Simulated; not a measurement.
Theory: DFT PBE, scalar-relativistic, plane waves, PAW. Cutoff 420 eV, Γ-centred meshes of about 0.25 Å⁻¹ or finer for metals and 0.3 Å⁻¹ for insulators (2π included), Gaussian smearing. No spin polarisation.

These relaxed cells of ZrTa3N4 both derive from the rock-salt structure, more or less distorted, and differ in how Zr and Ta are arranged on its sites.

Cell 1.

Space group I4/mmm (No. 139). a = 4.455 Å, b = 4.455 Å, c = 8.920 Å, α = 90.00°, β = 90.00°, γ = 90.00°
```csv
atom,site,symmetry,x,y,z
Zr,2a,4/mmm,0.0000,0.0000,0.0000
Ta,4d,-4m2,0.5000,0.0000,0.2500
Ta,2b,4/mmm,0.5000,0.5000,0.0000
N,4e,4mm,0.5000,0.5000,0.2464
N,4c,mmm.,0.5000,0.0000,0.0000
```

Cell 2.

Space group R-3m:H (No. 166). a = 3.161 Å, b = 3.161 Å, c = 30.713 Å, α = 90.00°, β = 90.00°, γ = 120.00°
```csv
atom,site,symmetry,x,y,z
Zr,3a,-3m,0.0000,0.0000,0.0000
Ta,6c,3m,0.0000,0.0000,0.7516
Ta,3b,-3m,0.6667,0.3333,0.8333
N,6c,3m,0.6667,0.3333,0.7119
N,6c,3m,0.3333,0.6667,0.7930
```

Problem. Which of the two orders is favoured, and by what margin per atom?

Solution. Cell 2 (R-3m) is lower; cell 1 (I4/mmm) lies 16 meV/atom higher. Cell 2, 11.1 Å³/atom, no gap on its mesh: Zr has 6 N at 2.29 Å, 6 Zr at 3.16 Å and 6 Ta at 3.18 Å; around Ta on a site of symmetry 3m lie 6 N at 2.19–2.22 Å, 9 Ta at 3.10–3.16 Å and 3 Zr at 3.18 Å; around Ta on a site of symmetry -3m lie 6 N at 2.21 Å and 12 Ta at 3.10–3.16 Å; N on its first site has 3 Ta at 2.19 Å and 3 Zr at 2.29 Å; 1 more site not described. Cell 1, 11.1 Å³/atom, no gap on its mesh: around Zr lie 6 N at 2.23–2.26 Å and 12 Ta at 3.15 Å; Ta on a site of symmetry -4m2 has 6 N at 2.23 Å, 8 Ta at 3.15 Å and 4 Zr at 3.15 Å; around Ta on a site of symmetry 4/mmm lie 6 N at 2.20–2.23 Å, 4 Zr at 3.15 Å and 8 Ta at 3.15 Å; N on a site of symmetry 4mm has 5 Ta at 2.20–2.23 Å and 1 Zr at 2.26 Å; 1 more site not described. Another cell of the search lies lower still, by 102 meV/atom.

For metals, differences of a few meV/atom aren't resolved. Spin–orbit coupling, which can matter for Ta, is left out. Trial moments fell under 0.15 μB along the way in I4/mmm and R-3m; another start might hold them. Cells relaxed within their symmetry can be saddle points. Other orderings may lie lower.

Wall time of the runs with 8 atoms in the input, where recorded: PBE single point (4 runs), 27 s each; PBE cell relaxation (3 runs), 1.8 to 5 min each. They ran on one thread of Intel Xeon Platinum 8259CL (Skylake/Cascade Lake). Launch command: `dft run input.yaml --threads 1 --pin off --max-ram 2560MiB --backend cpu --events-out ev --progress --plain --runs-dir out`. This isn't a like-for-like benchmark. The hosts were shared, so the times are rough. The program was a development build.
